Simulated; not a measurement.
The calculation used an electronic-structure code, DFT PBE, scalar-relativistic, plane waves, PAW. Cutoff 420 eV, Γ-centred meshes of about 0.25 Å⁻¹ or finer for metals and 0.3 Å⁻¹ for insulators (2π included), Gaussian smearing. No spin polarisation.

Temperature and zero-point effects are left out.

Two relaxed structures of ZnH2I4:

1.

```
CELL_PARAMETERS angstrom
7.29784 0.00000 0.00000
0.00000 4.27075 0.00000
-1.22262 0.00000 7.54203
ATOMIC_POSITIONS crystal
Zn 0.36736 0.00000 0.49235
H 0.78460 0.50000 0.66705
H 0.08453 0.50000 0.85122
I 0.34182 0.00000 0.82841
I 0.86295 0.50000 0.89292
I 0.18441 0.50000 0.33211
I 0.70767 0.00000 0.43594
```

2.

```
CELL_PARAMETERS angstrom
4.34692 0.00000 0.00000
1.57022 7.25370 0.00000
1.22142 1.43859 8.07558
ATOMIC_POSITIONS crystal
Zn 0.32949 0.37658 0.44706
H 0.37995 0.00182 0.26456
H 0.78956 0.71601 0.72654
I 0.15173 0.73351 0.38088
I 0.45679 0.21433 0.16489
I 0.56265 0.72414 0.90239
I 0.82983 0.23361 0.61369
```

**Question.** Which would you expect to be lower, and how large is the difference?

**Answer.** Cell 2 is lower, by 100 meV/atom. Cell 1 has space group Pm (No. 6), 33.6 Å³/atom and a gap of 1.94 eV on its mesh; cell 2 has space group P1 (No. 1), 36.4 Å³/atom and a gap of 2.51 eV. Counting I atoms around H and Zn (those within 1.25 times the shortest such distance or 1.15 times the sum of covalent radii), cell 1 and cell 2 both have Zn 4, H 1. Both come from trial cells of a structure search.

No dispersion correction is applied, so the spacing and binding between layers, chains or molecules are poorly described (Pm, P1), and this can change margins and order among such cells. Spin–orbit coupling, which can matter for I, is left out. Kohn–Sham gaps at this level usually fall short of measured ones. The missing spin–orbit coupling can work the other way here. With hydrogen, zero-point motion can shift such differences by 10 meV/atom or more. With atoms moved at random, cell 1 went lower on a coarse mesh, which no converged run confirmed. With atoms moved at random, cell 2 came back.

Wall times, where recorded: PBE cell relaxation (2 runs, 7 atoms), 7.8 to 9.6 min each on one thread; PBE phonon run, 20 min on 3 threads. They ran on Arm Neoverse V2. Launch command of the longest: `dft run input.yaml --threads 3 --pin off --max-ram 7680MiB --backend cpu --events-out ev --progress --plain --runs-dir out`. Each time covers all that its run computed. The hosts were shared with other jobs. The program was a development build.
